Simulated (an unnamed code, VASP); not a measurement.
# Co (free-standing square Co monolayer, spacing 2.5 A) in two plane-wave programs

Aim: how closely do two programs agree when they are given the same cell, functional and k mesh?

Method: plane waves, with VASP 6.6.1 beside it; single point at PBE, in the unnamed code.

## (1) Set-up

The cell holds 4 atoms: 4 Co. Cell: a = 5.000 Å, b = 5.000 Å, c = 14.000 Å, α = 90.0°, β = 90.0°, γ = 90.0°. It derives from Co (free-standing square Co monolayer, spacing 2.5 A), repeated 2×2×1. As first built, before any earlier steps moved the atoms (in the runner's words): model lattice. Vacuum lies along c.

## (2) VASP: single point, PBE

With cell and atoms fixed, the geometry can't cause a difference; cores, projectors, grids and the points listed under the comparison can.

Lines of VASP's logs that name or quote its potential files are left out.

File INCAR:

```
SYSTEM = Co
PREC = Normal
ENCUT = 350
EDIFF = 1E-06
NELM = 150
ISMEAR = 1
SIGMA = 0.05
LREAL = .FALSE.
ALGO = Normal
GGA = PE
NBANDS = 32
ISPIN = 2
MAGMOM = 2 2 -2 -2
LMAXMIX = 4
LORBIT = 11
LWAVE = .FALSE.
LCHARG = .FALSE.
KPAR = 2
AMIX = 0.2
BMIX = 1E-04
AMIX_MAG = 0.8
BMIX_MAG = 1E-04
```

File POSCAR:

```
Co
1.0
    5.0000000000      0.0000000000      0.0000000000
    0.0000000000      5.0000000000      0.0000000000
    0.0000000000      0.0000000000     14.0000000000
Co
4
Direct
    0.0000000000      0.0000000000      0.5000000000
    0.0000000000      0.5000000000      0.5000000000
    0.5000000000      0.0000000000      0.5000000000
    0.5000000000      0.5000000000      0.5000000000
```

File KPOINTS:

```
Automatic mesh
0
Gamma
5 5 1
0 0 0
```

PAW data sets: Co (PBE family, release 64).

The run is started by

```
$ mpirun -np 2 vasp_std
```

Numbers of over 12 decimals in the logs are rounded to 6 here.

Output:

```text
[banner, memory and clock lines left out]
running    2 mpi-ranks, on    1 nodes
 distrk:  each k-point on    1 cores,    2 groups
 distr:  one band on    1 cores,    1 groups

 POSCAR found type information on POSCAR Co
 POSCAR found :  1 types and       4 ions
 LDA part: xc-table for (Slater+PW92), standard interpolation
 POSCAR, INCAR and KPOINTS ok, starting setup
 FFT: planning ... GRIDC
 FFT: planning ... GRID_SOFT
 FFT: planning ... GRID
 WAVECAR not read
 entering main loop
       N       E                     dE             d eps       ncg     rms          rms(c)
DAV:   1     0.165226307614E+03    0.16523E+03   -0.10058E+04  1152   0.650E+02
DAV:   2    -0.145982006709E+02   -0.17982E+03   -0.16618E+03  1176   0.202E+02
DAV:   3    -0.212617246989E+02   -0.66635E+01   -0.64933E+01  1408   0.482E+01
DAV:   4    -0.213561647493E+02   -0.94440E-01   -0.94374E-01  1376   0.662E+00
DAV:   5    -0.213584465466E+02   -0.22818E-02   -0.22817E-02  1760   0.662E-01    0.159E+01
DAV:   6    -0.191637633632E+02    0.21947E+01   -0.16290E+01  1312   0.408E+01    0.807E+00
DAV:   7    -0.189660729303E+02    0.19769E+00   -0.92503E-01  1312   0.102E+01    0.403E+00
DAV:   8    -0.189180005614E+02    0.48072E-01   -0.20218E-01  1240   0.231E+00    0.284E+00
DAV:   9    -0.188969320949E+02    0.21068E-01   -0.19539E-01  1168   0.293E+00    0.228E+00
DAV:  10    -0.189085349327E+02   -0.11603E-01   -0.38988E-02  1168   0.121E+00    0.209E+00
DAV:  11    -0.189259297698E+02   -0.17395E-01   -0.19725E-02  1568   0.865E-01    0.198E+00
DAV:  12    -0.189242037770E+02    0.17260E-02   -0.86306E-02  1360   0.296E+00    0.117E+00
DAV:  13    -0.189534253570E+02   -0.29222E-01   -0.26846E-02  1184   0.125E+00    0.617E-01
DAV:  14    -0.189622093838E+02   -0.87840E-02   -0.47698E-03  1232   0.632E-01    0.304E-01
DAV:  15    -0.189636459296E+02   -0.14365E-02   -0.27964E-03  1320   0.411E-01    0.138E-01
DAV:  16    -0.189642643932E+02   -0.61846E-03   -0.83932E-04  1336   0.225E-01    0.646E-02
DAV:  17    -0.189642914512E+02   -0.27058E-04   -0.98673E-05  1312   0.821E-02    0.495E-02
DAV:  18    -0.189643357540E+02   -0.44303E-04   -0.32034E-05  1264   0.742E-02    0.224E-02
DAV:  19    -0.189643387085E+02   -0.29545E-05   -0.14197E-05  1216   0.323E-02    0.126E-02
DAV:  20    -0.189643421327E+02   -0.34243E-05   -0.92016E-07   864   0.991E-03    0.583E-03
DAV:  21    -0.189643471727E+02   -0.50400E-05   -0.11925E-06   856   0.935E-03    0.207E-03
DAV:  22    -0.189643465405E+02    0.63228E-06   -0.51529E-07   824   0.544E-03
   1 F= -.18964347E+02 E0= -.18964762E+02  d E =0.124568E-02  mag=     0.0000
```

Parts of OUTCAR (step 2):

```text
ion  position               nearest neighbor table
   1  0.000  0.000  0.500-   2 2.50   3 2.50   2 2.50   3 2.50
   2  0.000  0.500  0.500-   1 2.50   4 2.50   1 2.50   4 2.50
   3  0.500  0.000  0.500-   1 2.50   4 2.50   4 2.50   1 2.50
   4  0.500  0.500  0.500-   2 2.50   3 2.50   3 2.50   2 2.50

  LATTYP: Found a simple tetragonal cell.
 ALAT       =     5.0000000000
 C/A-ratio  =     2.8000000000

 Subroutine GETGRP returns: Found 16 space group operations
 (whereof 16 operations were pure point group operations)

The static configuration has the point symmetry D_4h.

 Found      9 irreducible k-points:

   k-points           NKPTS =      9   k-points in BZ     NKDIM =      9   number of bands    NBANDS=     32

   dimension x,y,z NGX =    24 NGY =   24 NGZ =   64
   dimension x,y,z NGXF=    48 NGYF=   48 NGZF=  128

   ENCUT  =  350.0 eV  25.72 Ry    5.07 a.u.   7.63  7.63 21.36*2*pi/ulx,y,z

   NELECT =      36.0000    total number of electrons

 k-points in reciprocal lattice and weights: Automatic mesh
   0.00000000  0.00000000  0.00000000       0.040
   0.20000000  0.00000000  0.00000000       0.080
   0.00000000  0.20000000  0.00000000       0.080
   0.40000000  0.00000000  0.00000000       0.080
   0.00000000  0.40000000  0.00000000       0.080
   0.20000000  0.20000000  0.00000000       0.160
   0.40000000  0.20000000  0.00000000       0.160
  -0.20000000  0.40000000  0.00000000       0.160
   0.40000000  0.40000000  0.00000000       0.160

 average (electrostatic) potential at core
       1 -90.8188       2 -90.8188       3 -90.8188       4 -90.8188

 E-fermi :  -2.3820

 spin component 1
 k-point     1 :       0.0000    0.0000    0.0000
  band No.  band energies     occupation
    ...
     12      -3.7479      1.00000
     13      -3.4408      1.00000
     14      -2.7885      1.00000
     15      -2.5879      1.00000
     16      -2.3919      0.66303
     17      -2.2886     -0.01191
     18      -1.8832     -0.00000
     19      -1.8079     -0.00000
     20      -1.7366     -0.00000
     21      -1.6154     -0.00000
    ...

 k-point     2 :       0.2000    0.0000    0.0000
  band No.  band energies     occupation
    ...
     13      -3.4551      1.00000
     14      -3.1654      1.00000
     15      -2.9208      1.00000
     16      -2.5043      1.00148
     17      -2.4483      1.03409
     18      -2.2802     -0.00708
     19      -1.8974     -0.00000
     20      -1.8840     -0.00000
     21      -1.7368     -0.00000
     22      -1.5748     -0.00000
    ...

 k-point     3 :       0.0000    0.2000    0.0000
  band No.  band energies     occupation
    ...
     13      -3.3387      1.00000
     14      -2.7102      1.00000
     15      -2.6439      1.00000
     16      -2.5704      1.00000
     17      -2.4120      0.91982
     18      -2.2360     -0.00014
     19      -2.2358     -0.00014
     20      -1.8741     -0.00000
     21      -1.8325     -0.00000
     22      -1.7150     -0.00000
    ...

 k-point     4 :       0.4000    0.0000    0.0000
  band No.  band energies     occupation
    ...
     14      -3.5694      1.00000
     15      -3.4786      1.00000
     16      -3.2880      1.00000
     17      -2.7010      1.00000
     18      -2.5281      1.00014
     19      -2.3387     -0.00509
     20      -1.8853     -0.00000
     21      -1.7382     -0.00000
     22      -1.6264     -0.00000
     23      -0.3288      0.00000
    ...

 k-point     5 :       0.0000    0.4000    0.0000
  band No.  band energies     occupation
    ...
     15      -2.6513      1.00000
     16      -2.5876      1.00000
     17      -2.5236      1.00023
     18      -2.4962      1.00289
     19      -2.4632      1.02195
     20      -2.2009     -0.00000
     21      -2.0960     -0.00000
     22      -1.9182     -0.00000
     23      -0.3344      0.00000
     24       0.5323      0.00000
    ...

 k-point     6 :       0.2000    0.2000    0.0000
  band No.  band energies     occupation
    ...
     12      -3.9454      1.00000
     13      -3.3473      1.00000
     14      -3.2359      1.00000
     15      -2.8542      1.00000
     16      -2.5312      1.00010
     17      -2.3294     -0.02975
     18      -2.2613     -0.00168
     19      -2.2345     -0.00012
     20      -2.1514     -0.00000
     21      -1.8129     -0.00000
    ...

  Total       -6.5997273    -10.4231276     -0.1282400      0.0000000      0.0000000      0.0000000
  in kB      -30.2112383    -47.7134250     -0.5870378      0.0000000      0.0000000      0.0000000
  external PRESSURE =     -26.1705671 kB  Pullay stress =       0.0000000 kB

  energy-cutoff  :      350.00
  volume of cell :      350.00
      direct lattice vectors                 reciprocal lattice vectors
     5.000000000  0.000000000  0.000000000     0.200000000  0.000000000  0.000000000
     0.000000000  5.000000000  0.000000000     0.000000000  0.200000000  0.000000000
     0.000000000  0.000000000 14.000000000     0.000000000  0.000000000  0.071428571

 POSITION                                       TOTAL-FORCE (eV/Angst)
 -----------------------------------------------------------------------------------
      0.00000      0.00000      7.00000         0.000000     -0.000000      0.000000
      0.00000      2.50000      7.00000        -0.000000      0.000000      0.000000
      2.50000      0.00000      7.00000        -0.000000     -0.000000     -0.000000
      2.50000      2.50000      7.00000         0.000000      0.000000      0.000000
 -----------------------------------------------------------------------------------
    total drift:                                0.000000      0.000000     -0.000000

  FREE ENERGIE OF THE ION-ELECTRON SYSTEM (eV)
  ---------------------------------------------------
  free  energy   TOTEN  =       -18.9643465405 eV

  energy  without entropy=      -18.9655922235  energy(sigma->0) =      -18.96476177

 total charge
# of ion       s       p       d       tot
------------------------------------------
    1        0.442   0.206   7.165   7.813
    2        0.442   0.206   7.165   7.813
    3        0.442   0.206   7.165   7.813
    4        0.442   0.206   7.165   7.813
--------------------------------------------------
tot          1.768   0.824  28.661  31.253

 magnetization (x)
# of ion       s       p       d       tot
------------------------------------------
    1        0.027   0.015   1.848   1.890
    2        0.027   0.015   1.848   1.890
    3       -0.027  -0.015  -1.848  -1.890
    4       -0.027  -0.015  -1.848  -1.890
--------------------------------------------------
tot         -0.000   0.000   0.000   0.000

[... 1 further part left out ...]
```

(Continued in part 2 of 2.)

[Lines on the potential files, build, host, timing and source positions are cut from VASP's logs without a mark.]

[Logs are printed without paths, hosts, clocks, repeated set-up lines and the standing remarks that a program may print on its own settings, such as how far it seeks lower states.]

[Hosts, paths, dates, database ids (printed as entryN), source tags and the programs' standing remarks are cut or masked in the printed files.]
